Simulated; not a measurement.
The calculation used DFT PBE, scalar-relativistic, plane waves, PAW. Settings: cutoff 420 eV, Γ-centred meshes spaced at most about 0.3 Å⁻¹, and about 0.25 Å⁻¹ or finer for metals (2π included), Gaussian smearing. No spin polarisation.

All energies are static (0 K, no zero-point motion).

Two forms of Zr3TiB4 were relaxed alike.

1.

Space group P-6m2 (No. 187). a = 3.163 Å, b = 3.163 Å, c = 12.060 Å, α = 90.00°, β = 90.00°, γ = 120.00°
```csv
atom,site,symmetry,x,y,z
Zr,1e,-6m2,0.6667,0.3333,0.0000
Zr,2i,3m.,0.6667,0.3333,0.7072
Ti,1b,-6m2,0.0000,0.0000,0.5000
B,2g,3m.,0.0000,0.0000,0.8521
B,2h,3m.,0.3333,0.6667,0.8519
```

2.

Space group Pmm2 (No. 25). a = 3.191 Å, b = 3.475 Å, c = 9.265 Å, α = 90.00°, β = 90.00°, γ = 90.00°
| atom | site | symmetry | x | y | z |
| --- | --- | --- | --- | --- | --- |
| Zr | 1c | mm2 | 0.5000 | 0.0000 | 0.1349 |
| Zr | 1b | mm2 | 0.0000 | 0.5000 | 0.3612 |
| Zr | 1d | mm2 | 0.5000 | 0.5000 | 0.6532 |
| Ti | 1a | mm2 | 0.0000 | 0.0000 | 0.8610 |
| B | 1b | mm2 | 0.0000 | 0.5000 | 0.0385 |
| B | 1d | mm2 | 0.5000 | 0.5000 | 0.9362 |
| B | 1a | mm2 | 0.0000 | 0.0000 | 0.5581 |
| B | 1c | mm2 | 0.5000 | 0.0000 | 0.4568 |

**Question.** Which form is favoured at zero pressure, and by what margin per atom?

**Answer.** Cell 1 is lower, by 22 meV/atom. Cell 1 has space group P-6m2 (No. 187), 13.1 Å³/atom and no gap on its mesh; cell 2 has space group Pmm2 (No. 25), 12.8 Å³/atom and no gap. Counting B atoms around Ti and Zr (those within 1.25 times the shortest such distance or 1.15 times the sum of covalent radii, 1.27 where that leaves under three; a plus sign parts nearer from farther groups; the shortest distance is added where it exceeds 1.18 times the sum of covalent radii; a slash parts the counts of unlike sites), cell 1 has Zr 6/12, Ti 8+12 from 4.2 Å and cell 2 has Zr 6+1/7, Ti 6+1. Cell 1 holds B–B nets (shortest 1.83 Å); cell 2 holds B–B chains (shortest 1.85 Å). In cell 1, around Zr on a site of symmetry -6m2 lie 12 B at 2.55 Å and 6 Zr at 3.16 Å; Ti is surrounded by 6 Zr at 3.10 Å and 6 Ti at 3.16 Å; B on its first site is surrounded by 3 B at 1.83 Å and 6 Zr at 2.53–2.55 Å; 2 more sites not described. In cell 2, Zr on its first site has 6 B at 2.52–2.53 Å, 1 B at 2.98 Å, 2 Ti at 3.00 Å and 6 Zr at 3.16–3.19 Å; Ti has 6 B at 2.39–2.46 Å, 1 B at 2.81 Å and 6 Zr at 3.00–3.04 Å; B on its first site is surrounded by 2 B at 1.86 Å, 2 Ti at 2.39 Å and 4 Zr at 2.52 Å; 5 more sites not described. Both come from invented guesses. The lowest form computed isn't among them: it has space group P-6m2 (No. 187), 13.0 Å³/atom and lies 21 meV/atom below the best shown.

The k mesh leaves some 4 meV/atom of noise in the energy of each metallic cell. Cells relaxed within their symmetry can be saddle points. Some types were kept out of the candidates beforehand, so the set may lack a known form.
